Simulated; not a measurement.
Computed with an electronic-structure code, DFT PBE, scalar-relativistic, plane waves, PAW. Settings: cutoff 420 eV, Γ-centred meshes spaced at most about 0.3 Å⁻¹ (2π included), Gaussian smearing. No spin polarisation in the final relaxations.

All energies are static (0 K, no zero-point motion).

Two relaxed structures of InGa₂N₃:

A.

```cif
data_structure
_symmetry_space_group_name_H-M 'P6_3mc'
_symmetry_Int_Tables_number 186
_cell_length_a 3.3336
_cell_length_b 3.3336
_cell_length_c 16.4000
_cell_angle_alpha 90.000
_cell_angle_beta 90.000
_cell_angle_gamma 120.000
_cell_volume 157.84
loop_
_atom_site_label
_atom_site_type_symbol
_atom_site_symmetry_multiplicity
_atom_site_Wyckoff_symbol
_atom_site_fract_x
_atom_site_fract_y
_atom_site_fract_z
_atom_site_occupancy
In1 In 2 b 0.66667 0.33333 0.83363 1
Ga1 Ga 2 b 0.66667 0.33333 0.16249 1
Ga2 Ga 2 b 0.66667 0.33333 0.50507 1
N1 N 2 b 0.66667 0.33333 0.28111 1
N2 N 2 b 0.66667 0.33333 0.62513 1
N3 N 2 b 0.66667 0.33333 0.96757 1
```

B.

```cif
data_structure
_symmetry_space_group_name_H-M 'P3m1'
_symmetry_Int_Tables_number 156
_cell_length_a 3.3306
_cell_length_b 3.3306
_cell_length_c 8.2199
_cell_angle_alpha 90.000
_cell_angle_beta 90.000
_cell_angle_gamma 120.000
_cell_volume 78.97
loop_
_atom_site_label
_atom_site_type_symbol
_atom_site_symmetry_multiplicity
_atom_site_Wyckoff_symbol
_atom_site_fract_x
_atom_site_fract_y
_atom_site_fract_z
_atom_site_occupancy
In1 In 1 b 0.33333 0.66667 0.33194 1
Ga1 Ga 1 a 0.00000 0.00000 0.98960 1
Ga2 Ga 1 c 0.66667 0.33333 0.67426 1
N1 N 1 a 0.00000 0.00000 0.75043 1
N2 N 1 c 0.66667 0.33333 0.43829 1
N3 N 1 b 0.33333 0.66667 0.06548 1
```

**Question.** Which form is favoured at zero pressure, and by what margin per atom?

**Answer.** A is lower, by 6 meV/atom. A has In and Ga ordered on wurtzite sites, space group P6_3mc (No. 186), 13.2 Å³/atom and a gap of 0.47 eV on its mesh; B has In and Ga ordered on zinc blende sites, space group P3m1 (No. 156), 13.2 Å³/atom and a gap of 0.35 eV. In A, In has 4 N at 2.11–2.20 Å; Ga on its first site has 4 N at 1.95–2.02 Å; around N on its first site lie 1 Ga at 1.95 Å and 3 In at 2.11 Å; 3 more sites not described. In B, In has 4 N at 2.11–2.19 Å; around Ga on its first site lie 4 N at 1.97–2.02 Å; N on its first site is surrounded by 4 Ga at 1.97–2.02 Å; 3 more sites not described. Both come from invented guesses. A third cell relaxed alike, in I-4m2, lies 20 meV/atom below the lower of the two.

Kohn–Sham gaps at this level usually fall short of measured ones. With atoms moved at random, P3m1 came back. Other cells relaxed within their symmetry can be saddle points.

Run times: 3 of the runs behind this (PBE cell relaxation; inputs of 6 to 12 atoms) took 87 s to 5.3 min of wall time each, on one thread of Arm Neoverse V2. Launch command: `dft run input.yaml --threads 1 --pin off --max-ram 2560MiB --backend cpu --events-out ev --progress --plain --runs-dir out`. The hosts were shared, so the times are rough. The program was a development build.
